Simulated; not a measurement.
Computed with DFT PBE, scalar-relativistic, plane waves, PAW. Settings: cutoff 420 eV, Γ-centred meshes spaced at most about 0.3 Å⁻¹, and about 0.25 Å⁻¹ or finer for metals (2π included), Gaussian smearing. No spin polarisation.

All energies are static (0 K, no zero-point motion).

Question: Which of these relaxed structures of SbO5 is the lowest in energy?
A.

Space group P6/mmm (No. 191). a = 3.765 Å, b = 3.765 Å, c = 5.853 Å, α = 90.00°, β = 90.00°, γ = 120.00°
```csv
atom,site,symmetry,x,y,z
Sb,1a,6/mmm,0.0000,0.0000,0.0000
O,3g,mmm,0.0000,0.5000,0.5000
O,2c,-6m2,0.3333,0.6667,0.0000
```

B.

Space group P-6m2 (No. 187). a = 3.311 Å, b = 3.311 Å, c = 10.601 Å, α = 90.00°, β = 90.00°, γ = 120.00°
```tsv
atom	site	symmetry	x	y	z
Sb	1a	-6m2	0.0000	0.0000	0.0000
O	2i	3m.	0.6667	0.3333	0.8861
O	2g	3m.	0.0000	0.0000	0.5612
O	1f	-6m2	0.6667	0.3333	0.5000
```

Answer: B. The other, A, lies 249 meV/atom higher. Counting O atoms around Sb (those within 1.25 times the shortest such distance or 1.15 times the sum of covalent radii): B has Sb 6; A has Sb 6. B holds O–O pairs (shortest 1.30 Å, as in superoxide); in A the shortest O–O distance is 1.88 Å. Both come from invented guesses. The lowest form computed isn't among them: it has space group P6/mmm (No. 191), 12.6 Å³/atom and lies 0.44 eV/atom below the best shown. Even the lowest of the cells shown lies +0.57 eV/atom against the elements.

Weakly bound directions are ill-defined at this level, which has no dispersion term (P-6m2, P6/mmm), and this can change margins and order among such cells. These runs have no spin–orbit coupling, which can matter for Sb. In P-6m2, P6/mmm an odd number of electrons in the primitive cell allows no gap without spin; a larger cell or a magnetic state could open one. A magnetic state wasn't ruled out in cells without spin, among them P-6m2, P6/mmm. Cells relaxed within their symmetry can be saddle points. Some candidate types were left out of the draw beforehand, so a known form may be missing.
